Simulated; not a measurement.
All numbers below come from DFT PBE, scalar-relativistic, plane waves, PAW. All cells share a 420 eV cutoff and Γ-centred k meshes spaced at most about 0.3 Å⁻¹ (about 0.25 or finer for metals, 2π included). No spin polarisation.

Temperature and zero-point effects are left out.

Two forms of YMg2O2 were relaxed alike.

A.

```yaml
crystal:
  lattice:
    - [1.59656, 0.92177, 8.07037]
    - [-1.59656, 0.92177, 8.07037]
    - [0.00000, -1.84354, 8.07037]
  atoms:
    - { symbol: Y, position: [0.00000, 0.00000, 0.00000] }
    - { symbol: Mg, position: [0.21923, 0.21923, 0.21923] }
    - { symbol: Mg, position: [0.78077, 0.78077, 0.78077] }
    - { symbol: O, position: [0.39819, 0.39819, 0.39819] }
    - { symbol: O, position: [0.60181, 0.60181, 0.60181] }
```

B.

```yaml
crystal:
  lattice:
    - [3.52911, 0.00000, 0.00000]
    - [0.00000, 3.52911, 0.00000]
    - [0.00000, 0.00000, 5.51116]
  atoms:
    - { symbol: Y, position: [0.00000, 0.00000, 0.00000] }
    - { symbol: Mg, position: [0.00000, 0.50000, 0.50000] }
    - { symbol: Mg, position: [0.50000, 0.00000, 0.50000] }
    - { symbol: O, position: [0.50000, 0.50000, 0.25150] }
    - { symbol: O, position: [0.50000, 0.50000, 0.74850] }
```

Task: Which form is favoured at zero pressure, and by what margin per atom?

Result: A is lower, by 0.62 eV/atom. A has space group R-3m (No. 166), 14.3 Å³/atom and no gap on its mesh; B has space group P4/mmm (No. 123), 13.7 Å³/atom and no gap. Counting O atoms around Mg and Y (those within 1.25 times the shortest such distance or 1.15 times the sum of covalent radii), A has Y 6, Mg 3 and B has Y 8, Mg 4. The lower one is the more open, so pressure narrows the difference. In A, around Y lie 6 O at 2.42 Å, 6 Y at 3.19 Å and 6 Mg at 3.32 Å; Mg is surrounded by 3 O at 2.20 Å, 9 Mg at 3.14–3.19 Å and 3 Y at 3.32 Å; O is surrounded by 3 Mg at 2.20 Å and 3 Y at 2.42 Å. In B, around Y lie 8 O at 2.85 Å and 8 Mg at 3.27 Å; around Mg lie 4 O at 2.23 Å, 4 Mg at 2.50 Å and 4 Y at 3.27 Å; O is surrounded by 4 Mg at 2.23 Å, 2 O at 2.74–2.77 Å and 4 Y at 2.85 Å. Both come from invented guesses.

In R-3m, P4/mmm an odd number of electrons in the primitive cell allows no gap without spin; a larger cell or a magnetic state could open one. A magnetic state wasn't ruled out in cells without spin, among them R-3m, P4/mmm. Cells relaxed within their symmetry can be saddle points.
